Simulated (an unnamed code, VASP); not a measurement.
# Al2O3 (Al2O3 (0001), 6 units) in two plane-wave programs, part 3 of 3

Aim: how closely do two programs agree when they are given the same cell, functional and k mesh? Of the first pair: The structure shown is the start of the unnamed-code relaxation below; VASP solves that cell, so the two are compared at the walk's first step.

VASP 6.6.1 and the unnamed code.

So far. Step 4 (Side by side): The forces differ by 7.2 meV/Å r.m.s., which is 0.6 % of the r.m.s. force of 1.204 eV/Å (both taken over all components). Where the cell holds vacuum, a pressure given here is an average over it and none of the material. Step 5 (unnamed code: relaxation, PBE): This is the run of step 2 again, met here at its other cell.

### 6. VASP: single point, PBE, relaxed atoms in a fixed cell, pair 2

Level of this step: PBE; plane waves and PAW (Al, O) (VASP).

The same cell, functional and mesh now go to VASP, with its own data sets.

Input file INCAR:

```
SYSTEM = Al2O3
PREC = Accurate
ENCUT = 520
EDIFF = 1E-06
NELM = 120
ISMEAR = 0
SIGMA = 0.01
LREAL = .FALSE.
ALGO = Normal
GGA = PE
NBANDS = 96
LORBIT = 11
LWAVE = .FALSE.
LCHARG = .FALSE.
ISIF = 2
LDIPOL = .TRUE.
IDIPOL = 3
DIPOL = 0.5 0.5 0.5
LVHAR = .TRUE.
LASPH = .TRUE.
GGA_COMPAT = .FALSE.
EFERMI = MIDGAP
NELMDL = -8
KPAR = 4
```

Input file POSCAR:

```
Al2O3
1.0
    4.7590000020      0.0000000000      0.0000000000
   -2.3795000010      4.1214148983      0.0000000000
    0.0000000000      0.0000000000     30.5050400000
Al O
12 18
Direct
    0.6666666667      0.3333333334      0.3154320947
    0.3333333334      0.6666666667      0.3493207623
    0.0000000001      0.0000000000      0.3579679398
    0.6666666667      0.3333333334      0.4208333945
    0.3333333334      0.6666666667      0.4355360328
    0.0000000001      0.0000000000      0.4916403632
    0.6666666667      0.3333333334      0.5083596364
    0.3333333334      0.6666666667      0.5644639668
    0.0000000001      0.0000000000      0.5791666051
    0.6666666667      0.3333333334      0.6420320598
    0.3333333334      0.6666666667      0.6506792373
    0.0000000001      0.0000000000      0.6845679049
    0.3065918016      0.9830167478      0.3198583971
    0.0169832523      0.3235750538      0.3198583971
    0.6764249463      0.6934081986      0.3198583971
    0.0215103865      0.6662727596      0.3914568482
    0.3337272405      0.3552376269      0.3914568482
    0.6447623732      0.9784896136      0.3914568482
    0.9741944342      0.3345809085      0.4640106496
    0.6654190916      0.6396135256      0.4640106496
    0.3603864744      0.0258055659      0.4640106496
    0.6924722326      0.9987524249      0.5359893500
    0.0012475752      0.6937198078      0.5359893500
    0.3062801923      0.3075277674      0.5359893500
    0.6451562803      0.6670605738      0.6085431513
    0.3329394263      0.9780957065      0.6085431513
    0.0219042936      0.3548437198      0.6085431513
    0.3600748652      0.3503165856      0.6801416025
    0.6496834144      0.0097582796      0.6801416025
    0.9902417205      0.6399251348      0.6801416025
```

Input file KPOINTS:

```
Automatic mesh
0
Gamma
6 6 1
0 0 0
```

The projector-augmented-wave data sets are Al and O (PBE family, release 64).

Launch:

```sh
$ mpirun -np 4 vasp_std
```

What it wrote:

```text
[banner, memory and clock lines left out]
running    4 mpi-ranks, on    1 nodes
[...]
[... a notice as in an earlier step ...]

 LDA part: xc-table for (Slater+PW92), standard interpolation
 POSCAR, INCAR and KPOINTS ok, starting setup
[...]
entering main loop
       N       E                     dE             d eps       ncg     rms          rms(c)
DAV:   1     0.123369007486E+04    0.12337E+04   -0.67972E+04  1600   0.129E+03
DAV:   2    -0.870347801175E+02   -0.13207E+04   -0.12678E+04  2016   0.326E+02
DAV:   3    -0.244564876149E+03   -0.15753E+03   -0.15664E+03  1840   0.117E+02
DAV:   4    -0.248231393010E+03   -0.36665E+01   -0.36565E+01  1888   0.205E+01
[...]
DAV:  28    -0.220264499415E+03   -0.67434E-05   -0.22985E-07  1120   0.173E-03    0.113E-03
DAV:  29    -0.220264500838E+03   -0.14226E-05   -0.55863E-08  1136   0.148E-03    0.392E-04
DAV:  30    -0.220264501471E+03   -0.63280E-06   -0.16436E-07  1112   0.163E-03
   1 F= -.22026450E+03 E0= -.22026450E+03  d E =0.000000E+00
```

From OUTCAR (step 6):

```text
  Total       19.7176706     19.7176706     -0.3578391     -0.0000001      0.0000000      0.0000000
  in kB       52.7998331     52.7998331     -0.9582188     -0.0000003      0.0000000      0.0000000
  external PRESSURE =      34.8804824 kB  Pullay stress =       0.0000000 kB

 POSITION                                       TOTAL-FORCE (eV/Angst)
 -----------------------------------------------------------------------------------
      2.37950      1.37380      9.62227         0.000000      0.000000     -0.040509
      0.00000      2.74761     10.65604         0.000000      0.000000     -0.017663
      0.00000      0.00000     10.91983         0.000000      0.000000     -0.015257
      2.37950      1.37380     12.83754         0.000000      0.000000      0.001378
      0.00000      2.74761     13.28604         0.000000      0.000000      0.005976
      0.00000      0.00000     14.99751         0.000000      0.000000     -0.001528
      2.37950      1.37380     15.50753         0.000000      0.000000      0.001528
      0.00000      2.74761     17.21900         0.000000      0.000000     -0.005976
      0.00000      0.00000     17.66750         0.000000      0.000000     -0.001378
      2.37950      1.37380     19.58521         0.000000      0.000000      0.015257
      0.00000      2.74761     19.84900         0.000000      0.000000      0.017663
      0.00000      0.00000     20.88277         0.000000      0.000000      0.040509
     -0.88002      4.05142      9.75729        -0.014449     -0.021328      0.020454
     -0.68912      1.33359      9.75729         0.025695     -0.001849      0.020454
[...]
-----------------------------------------------------------------------------------
    total drift:                               -0.000004     -0.000002      0.000226

  FREE ENERGIE OF THE ION-ELECTRON SYSTEM (eV)
  ---------------------------------------------------
  free  energy   TOTEN  =      -220.2645014709 eV

  energy  without entropy=     -220.2645014709  energy(sigma->0) =     -220.26450147

[... 1 part as in an earlier step ...]

[... 2 further parts left out ...]
[key lines of the parts left out:]
E-fermi :   1.3032
```

### 7. Side by side

Compared:

```csv
quantity,unnamed code,VASP,difference
gap on the k mesh (eV),4.659,4.662,-0.003
```

The largest component of a force difference here is 41 meV/Å. A gap on the mesh is an upper bound, since the band edges may lie between its points. Where the cell holds vacuum, a pressure given here is an average over it and none of the material.

### 8. Outcome

| Quantity | Value |
| --- | --- |
| r.m.s. force difference (single point, PBE, start cell, pair 1) | 0.60 % of the r.m.s. force |
| difference in gap on the k mesh (single point, PBE, relaxed atoms in a fixed cell, pair 2) | -0.0029 eV |
| r.m.s. force difference (single point, PBE, relaxed atoms in a fixed cell, pair 2) | 11 meV/Å |

The r.m.s. force difference is 11 meV/Å (single point, PBE, relaxed atoms in a fixed cell, pair 2), within the 12 meV/Å picked in this series as the mark of a large difference. 1 further pair of this series is not shown here. How closely two codes agree says nothing of how well the functional describes the real material.

[Lines on the potential files, build, host, timing and source positions are cut from VASP's logs without a mark.]

[Logs are printed without paths, hosts, clocks, repeated set-up lines and the standing remarks that a program may print on its own settings, such as how far it seeks lower states.]

[Hosts, paths, dates, database ids (printed as entryN), source tags and the programs' standing remarks are cut or masked in the printed files.]

[VASP runs that did not converge can be left out without a line of their own.]
